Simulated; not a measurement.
## LiO, a known structure type with other elements, at an estimated volume

```xyz
12
Lattice="5.4301 0.0000 0.0000 -2.7151 4.7026 0.0000 0.0000 0.0000 3.9012" Properties=species:S:1:pos:R:3 pbc="T T T"
Li    1.6019    0.0000    0.0000
Li    1.9141    3.3154    0.0000
Li   -0.8009    1.3873    0.0000
Li    3.4318    0.0000    1.9506
Li    0.9991    1.7306    1.9506
Li   -1.7159    2.9721    1.9506
O     0.0000    0.0000    2.6060
O     0.0000    0.0000    1.2952
O     0.0000    3.1351    0.6554
O     0.0000    3.1351    3.2458
O     2.7151    1.5675    0.6554
O     2.7151    1.5675    3.2458
```

The numbers come from plane-wave PAW DFT: r2SCAN, no spin polarisation, 500 eV, 6×6×7 Γ-centred k points, fermi-dirac occupations (width 0.0131 eV). Nothing was relaxed.

Question: Which element gives electrons and which takes them?

Answer: Bader charges in e: Li +0.90, O -0.90. In the mean Li gives up most and O takes most.

Question: Is there a gap, and of what kind?

Answer: The gap is 4.33 eV, indirect (the least direct gap found is 5.04 eV).

Question: What does the stress say?

Answer: The pressure is 10.8 GPa (compression positive), so with the atoms held at these fractions the cell would first expand; the forces are large, so a full relaxation may end otherwise. The principal stresses -6.1, -6.1, 44.7 GPa differ, so its shape would change too.

Question: Where is the largest force?

Answer: The largest is on O9 (and as large on other atoms): 7.84 eV/Å, components (0.00, 0.00, 7.84). It makes 180° with the line to a nearest neighbour, O10 at 1.31 Å, pointing away from it.

Origin: a known structure type with other elements, at an estimated volume, so it need not be a known compound. Caveats: atoms or cell far from equilibrium.

Run time: the run behind this (12 atoms in its input) took 3.7 min of wall time on one thread (processor not recorded). The program was a development build.
